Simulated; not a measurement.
A run on a free-standing 1T monolayer of GeSe2 left the output below. The starting cell comes from a relaxation with r2SCAN.

Starting structure:
```cif
data_structure
_symmetry_space_group_name_H-M 'P 1'
_symmetry_Int_Tables_number 1
_cell_length_a 3.6055
_cell_length_b 3.6055
_cell_length_c 29.6069
_cell_angle_alpha 90.000
_cell_angle_beta 90.000
_cell_angle_gamma 120.000
_cell_volume 333.32
loop_
_atom_site_label
_atom_site_type_symbol
_atom_site_fract_x
_atom_site_fract_y
_atom_site_fract_z
_atom_site_occupancy
Ge1 Ge 0.00000 0.00000 0.30398 1
Se1 Se 0.33333 0.66667 0.35423 1
Se2 Se 0.66667 0.33333 0.25373 1
```
Two periodic directions, a and b.

The output, standing remarks left out:
```
Functional definition: HSE06
Crystal: 3 atoms, lattice volume = 333.315 Å³
Basis set: ecut = 420 eV, 6411 PW (Γ)
Bands: 28, of which v1, the nominal top of the filled ones, is band 23 counted from 1 (22 counted from 0)
Symmetry: 12 space group operations
Space group: P-3m1 (ITA 164)
k-points: 7 of 36
Exchange kernel: α = 0.2500, screened, ω = 0.2079 Å⁻¹, Wigner–Seitz truncation, v(0) = 1046.3136 eV·Å³, q-mesh 6×6×1
preconditioner: auto → none  [insulator: Δε(μ)=0.501 eV  σ=0.020 eV  ℏωp=8.1 eV]
relax step 1: F+E_penalty+E_count = -15237.24144709 eV  max|allowed force component| = 2.019e-1 eV/Å  Δτ_max = 0.0000 Å  P = -0.545 N/m  Ω = 333.315 Å³
relax step 2: F+E_penalty+E_count = -15237.23863042 eV  max|allowed force component| = 2.684e-1 eV/Å  Δτ_max = 0.0386 Å  P = -0.022 N/m  Ω = 333.899 Å³  (rejected)
relax step 3: F+E_penalty+E_count = -15237.24529038 eV  max|allowed force component| = 4.725e-3 eV/Å  Δτ_max = 0.0146 Å  P = -0.131 N/m  Ω = 332.233 Å³
relax step 4: F+E_penalty+E_count = -15237.24540958 eV  max|allowed force component| = 2.709e-3 eV/Å  Δτ_max = 0.0002 Å  P = -0.027 N/m  Ω = 331.643 Å³
relax step 5: F+E_penalty+E_count = -15237.24534472 eV  max|allowed force component| = 2.725e-3 eV/Å  Δτ_max = 0.0000 Å  P = -0.027 N/m  Ω = 331.643 Å³  (SCF on a basis re-selected at this cell)
hybrid SCF converged: 2 outer / 9 inner (+0 warm-up)
Free energy (F): -15237.245345 eV
Fermi energy:    -5.851789 eV
--- Per-component energies (eV) ---
  E_band       = -1678.802076
  E_kinetic    = 346.160996
  E_local      = -107584.655529
  E_nonlocal   = -771.398334
  E_hartree    = 53303.828117
  E_xc         = -227.861456
  E_vxc        = -208.808286
  E_exx        = -190.987697
  E_paw        = -5709.424277
  E_vpaw       = 314.219165
  E_ewald      = 45599.601049
  E_core_change = -2.507333
--- Forces (eV/Å), atoms counted from 1 ---
  atom   1  Ge      0.00000      0.00000      0.00000
  atom   2  Se      0.00000      0.00000      0.00272
  atom   3  Se      0.00000      0.00000    -0.00272
--- 2D stress c σ (N/m, compression-positive) ---
       -0.026746       0.000000       0.000000
        0.000000      -0.026746       0.000000
        0.000000       0.000000       0.000000
  P = ½ c Tr σ = -0.0267 N/m
--- Relaxed structure (4 steps of the walk, 3 accepted, 1 SCFs on fresh bases) ---
  F+E_penalty+E_count = -15237.24534472 eV   max|allowed force component| = 2.725e-3 eV/Å
  cell:  # Å, volume = 331.6427 Å³
    - [3.596444, 0.000000, 0.000000]
    - [-1.798222, 3.114612, 0.000000]
    - [0.000000, 0.000000, 29.606923]
  atoms:
    - { symbol: Ge, position: [0.000000, 0.000000, 0.303983] }
    - { symbol: Se, position: [0.333333, 0.666667, 0.353749] }
    - { symbol: Se, position: [0.666667, 0.333333, 0.254217] }
```

**Question.** Which of these blocks stood in the input: relax, gw, phonons, dielectric, magnetization (spin_orbit)?

**Answer.** relax. The relax steps with a changing cell volume need the relax block with cell.

**Question.** Which k mesh was typed?

**Answer.** 6×6×1, Γ-centred.

**Question.** How were the bands filled?

**Answer.** With smearing of width σ = 0.02 eV (Fermi-Dirac in this run).

**Question.** It ran on 1 × NVIDIA H100 80GB HBM3 with 2 threads of AMD EPYC 7R13 Processor (Zen 3), on a shared host, load about 3.4 per core. About how long did it take, and how much host memory at the peak?

**Answer.** About 100 s, with a peak of 3.5 GiB.

Spin-unpolarised throughout. Whether this structure exists isn't addressed.
